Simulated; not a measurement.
# GdTl3 in the AuCu3-type structure

Level of theory: DFT, PBEsol, scalar-relativistic, collinear spin; plane waves to 420 eV with PAW datasets, Γ-centred 8×8×8 mesh, 0.05 eV Gaussian smearing. The datasets are the program's generated set soft_2.

```yaml
crystal:
  lattice:
    - [4.69332, 0.00000, 0.00000]
    - [0.00000, 4.69332, 0.00000]
    - [0.00000, 0.00000, 4.69332]
  atoms:
    - { symbol: Gd, position: [0.00000, 0.00000, 0.00000] }
    - { symbol: Tl, position: [0.00000, 0.50000, 0.50000] }
    - { symbol: Tl, position: [0.50000, 0.50000, 0.00000] }
    - { symbol: Tl, position: [0.50000, 0.00000, 0.50000] }
```

The start was a prototype's sites filled with these elements; the Crystallography Open Database holds the compound in this structure.

Magnetic state: ferromagnetic, site spin moments Gd 6.97 μB.

Which orbitals carry the states at the Fermi level, and how many states are there?

Within 0.1 eV of it: Tl 6p 41 %, Gd 5d 29 %, Gd 4f 20 % (shares among the projected shells). The density of states at the Fermi level is about 2.3 states/eV per cell, averaged over 0.3 eV.

Density of states (tetrahedra, averaged over 0.3 eV; states/eV per cell of 4 atoms; energy in eV from the Fermi level; projections on Löwdin-orthogonalised atomic orbitals, summed over sites):

```csv
E,total,Tl 6p,Gd 4f up,Gd 4f down,Tl 6s,Gd 5d up
-7.60,0.8,0.3,0.0,0.0,0.4,0.0
-7.30,0.8,0.3,0.0,0.0,0.4,0.0
-7.00,0.8,0.3,0.0,0.0,0.4,0.0
-6.70,0.9,0.3,0.0,0.0,0.5,0.0
-6.40,1.4,0.4,0.0,0.0,0.8,0.0
-6.10,2.0,0.5,0.0,0.0,1.2,0.1
-5.80,2.0,0.4,0.0,0.0,1.2,0.1
-5.50,1.7,0.3,0.0,0.0,1.0,0.1
-5.20,1.4,0.3,0.1,0.0,0.8,0.1
-4.90,1.6,0.2,0.6,0.0,0.7,0.1
-4.60,22.9,0.2,22.1,0.0,0.5,0.0
-4.30,1.2,0.1,0.4,0.0,0.5,0.1
-4.00,0.8,0.1,0.1,0.0,0.5,0.1
-3.70,0.4,0.0,0.0,0.0,0.3,0.0
-3.40,0.1,0.0,0.0,0.0,0.1,0.0
-3.10,0.2,0.2,0.0,0.0,0.0,0.0
-2.80,0.7,0.5,0.0,0.0,0.0,0.1
-2.50,1.4,0.9,0.0,0.0,0.1,0.1
-2.20,1.2,0.8,0.0,0.0,0.1,0.1
-1.90,1.6,1.1,0.0,0.0,0.1,0.1
-1.60,2.1,1.5,0.0,0.0,0.1,0.2
-1.30,2.8,1.8,0.0,0.0,0.1,0.5
-1.00,3.1,1.8,0.0,0.0,0.1,0.6
-0.70,2.5,1.3,0.0,0.1,0.1,0.5
-0.40,2.4,1.1,0.0,0.1,0.2,0.5
-0.10,2.7,1.1,0.0,0.4,0.2,0.4
0.20,3.8,0.8,0.0,2.3,0.2,0.2
0.50,19.7,0.9,0.0,17.7,0.2,0.5
0.80,3.3,0.8,0.0,1.6,0.3,0.3
1.10,2.5,0.9,0.0,0.5,0.3,0.3
1.40,1.6,0.6,0.0,0.1,0.2,0.5
1.70,1.8,0.6,0.0,0.1,0.2,0.5
2.00,3.4,1.2,0.0,0.1,0.4,1.1
2.30,3.1,0.9,0.0,0.0,0.3,1.3
2.60,4.1,1.1,0.0,0.1,0.4,1.5
2.90,3.6,0.9,0.0,0.0,0.4,1.1
3.20,3.9,0.9,0.0,0.0,0.4,0.9
3.50,3.0,0.8,0.0,0.0,0.3,0.5
3.80,3.3,0.9,0.0,0.0,0.4,0.5
4.10,2.9,0.9,0.0,0.0,0.4,0.4
4.40,2.1,0.8,0.0,0.0,0.3,0.2
4.70,2.6,1.2,0.0,0.0,0.2,0.3
5.00,2.8,1.5,0.0,0.0,0.2,0.2
5.30,2.8,1.5,0.0,0.0,0.2,0.1
5.60,2.2,1.2,0.0,0.0,0.1,0.1
5.90,2.5,1.4,0.0,0.0,0.1,0.2
```

Without a U the 4f levels of Gd lie too near the Fermi level, so their share of the states there, and what hangs on it, is overstated. Spin–orbit coupling, which matters for such heavy elements, is left out. Site moments are of spin, integrated over atomic spheres. No antiparallel order was tried.

Time and hardware: the run behind this (4 atoms in its input, 2 SCF iterations) took 68 s of wall time on 4 threads of Arm Neoverse N1, with a peak memory of 0.81 GiB. The command was `dft run input.yaml --threads 4 --pin off --max-ram 4096MiB --backend cpu --events-out ev --progress --plain --runs-dir out`. The host was shared, so the time is rough. The program was a development build.
